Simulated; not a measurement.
All numbers below come from DFT PBE, scalar-relativistic, plane waves, PAW. Settings: cutoff 420 eV, Γ-centred meshes spaced at most about 0.3 Å⁻¹, and about 0.25 Å⁻¹ or finer for metals (2π included), Gaussian smearing. Spin is collinear.

Each guess is relaxed in cell and atoms at zero pressure, on a coarse mesh first where it starts far from rest and then on a converged one. The steps can't lower the symmetry of the start, but it can rise. Energies are static (0 K, no zero-point motion).

Two unrelaxed guesses for ZrHCl4:

Guess 1.

```cif
data_structure
_symmetry_space_group_name_H-M 'P4/mmm'
_symmetry_Int_Tables_number 123
_cell_length_a 4.1597
_cell_length_b 4.1597
_cell_length_c 7.3109
_cell_angle_alpha 90.000
_cell_angle_beta 90.000
_cell_angle_gamma 90.000
_cell_volume 126.50
loop_
_atom_site_label
_atom_site_type_symbol
_atom_site_symmetry_multiplicity
_atom_site_Wyckoff_symbol
_atom_site_fract_x
_atom_site_fract_y
_atom_site_fract_z
_atom_site_occupancy
Zr1 Zr 1 a 0.00000 0.00000 0.00000 1
H1 H 1 d 0.50000 0.50000 0.50000 1
Cl1 Cl 2 f 0.50000 0.00000 0.00000 1
Cl2 Cl 2 g 0.00000 0.00000 0.27370 1
```

Guess 2.

```cif
data_structure
_symmetry_space_group_name_H-M 'Cmmm'
_symmetry_Int_Tables_number 65
_cell_length_a 5.8316
_cell_length_b 10.3158
_cell_length_c 4.8064
_cell_angle_alpha 90.000
_cell_angle_beta 90.000
_cell_angle_gamma 90.000
_cell_volume 289.14
loop_
_atom_site_label
_atom_site_type_symbol
_atom_site_symmetry_multiplicity
_atom_site_Wyckoff_symbol
_atom_site_fract_x
_atom_site_fract_y
_atom_site_fract_z
_atom_site_occupancy
Zr1 Zr 2 b 0.50000 0.00000 0.00000 1
H1 H 2 d 0.00000 0.00000 0.50000 1
Cl1 Cl 4 i 0.50000 0.32772 0.00000 1
Cl2 Cl 4 f 0.25000 0.25000 0.50000 1
```

**Question.** Where do they end, and which end is lower?

**Answer.** Guess 1 ends lower, by 0.93 eV/atom. Guess 1: P4/mmm at 21.1 Å³/atom → P4/mmm at 38.1 Å³/atom; Guess 2: Cmmm at 24.1 Å³/atom → Cmmm at 23.2 Å³/atom. Counting Cl or H atoms around Zr (for each partner element, those within 1.25 times its shortest distance or 1.15 times the sum of covalent radii, where it is the nearest in units of that sum or under 1.3), the end of guess 1 has Zr 6 and the end of guess 2 has Zr 2. End of guess 1. Conventional cell: a = 5.101 Å, c = 8.783 Å. Around Zr lie 2 Cl at 2.37 Å and 4 Cl at 2.55 Å; H is surrounded by 8 Cl at 4.14 Å (long against covalent radii, as for large ions); around Cl on a site of symmetry mmm lie 2 Zr at 2.55 Å; 1 more site not described. End of guess 2. Conventional cell: a = 6.555 Å, b = 7.423 Å, c = 5.730 Å. Zr has 2 Cl at 2.31 Å; around H lie 4 Cl at 2.48 Å and 4 Cl at 3.19 Å (long against covalent radii, as for large ions); Cl on a site of symmetry m2m has 1 Zr at 2.31 Å, 1 Cl at 2.80 Å and 2 H at 3.19 Å; 1 more site not described.

Ends held by symmetry can be saddle points. Weakly bound directions are ill-defined at this level, which has no dispersion term (P4/mmm, Cmmm), and this can change margins and order among such cells. With hydrogen, zero-point motion can shift such differences by 10 meV/atom or more. The magnetic state reached may not be the lowest. Some structure types and database cells were kept out of the candidates from the start, so a known form may be missing.
